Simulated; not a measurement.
LiBr, KBr, RbBr, CsBr: one prototype (rocksalt), with Li, K, Rb, Cs on the same site. Each was relaxed with r2SCAN, and the gaps are read on those cells (d direct, i indirect). Simulated, non-magnetic, generated structures, which need not be known phases.

```
compound  a (Å)  gap, PBE (eV)  gap, r2SCAN (eV)  gap, HSE06 (eV)  mean ε∞, r2SCAN                      G0W0@PBE gap (eV)
     KBr  6.604     4.43 d (Γ)        5.07 d (Γ)       5.60 d (Γ)              2.4  7.06 (533 empty bands, 220 eV, 4×4×4)
    RbBr  6.922     4.29 d (Γ)        4.89 d (Γ)       5.44 d (Γ)              2.4  6.75 (247 empty bands, 120 eV, 4×4×4)
    CsBr  7.314     4.35 d (Γ)        4.91 d (Γ)       5.47 d (Γ)              2.4  6.82 (724 empty bands, 220 eV, 4×4×4)
```
G0W0 gaps are PBE's gap plus the shift on the mesh. G0W0 values are finite-basis, finite-mesh values.

Question: Fill in the row for LiBr.

Answer:

| compound | a (Å) | gap, PBE (eV) | gap, r2SCAN (eV) | gap, HSE06 (eV) | mean ε∞, r2SCAN | G0W0@PBE gap (eV) |
| --- | --- | --- | --- | --- | --- | --- |
| LiBr | 5.479 | 4.99 i (K–Γ (0.80) → Γ) | 5.88 i (K–Γ (0.78) → Γ) | 6.21 i (K–Γ (0.78) → Γ) | 3.2 | 7.14 (122 empty bands, 120 eV, 4×4×4) |

Around Li lie 6 Br at 2.74 Å; around Br lie 6 Li at 2.74 Å.

Spin-orbit coupling is left out.

Where an edge lies off the special points, it is a point of the mesh or the k point where a search put PBE's edge or least direct gap, reused for the other functionals, whose own edges may lie a little apart.

The meshes of the hybrids are coarse, so their gaps aren't converged to the digits shown.

Timing: 30 timed runs behind this (inputs of 2 atoms) took 0.65 s to 16 min of wall time each (median 5.6 s), on 2 to 4 threads of various Arm Neoverse processors (where recorded). For example: PBE band structure (4 runs), 0.65 to 3.1 s each; r2SCAN single point (4 runs), 1.1 to 5.4 s each; r2SCAN relaxation (4 runs), 2.9 to 15 s each; HSE06 single point (4 runs), 8.6 to 62 s each. The times give a sense of scale, and aren't a controlled comparison. Some hosts were shared with other jobs. The program was a development build.
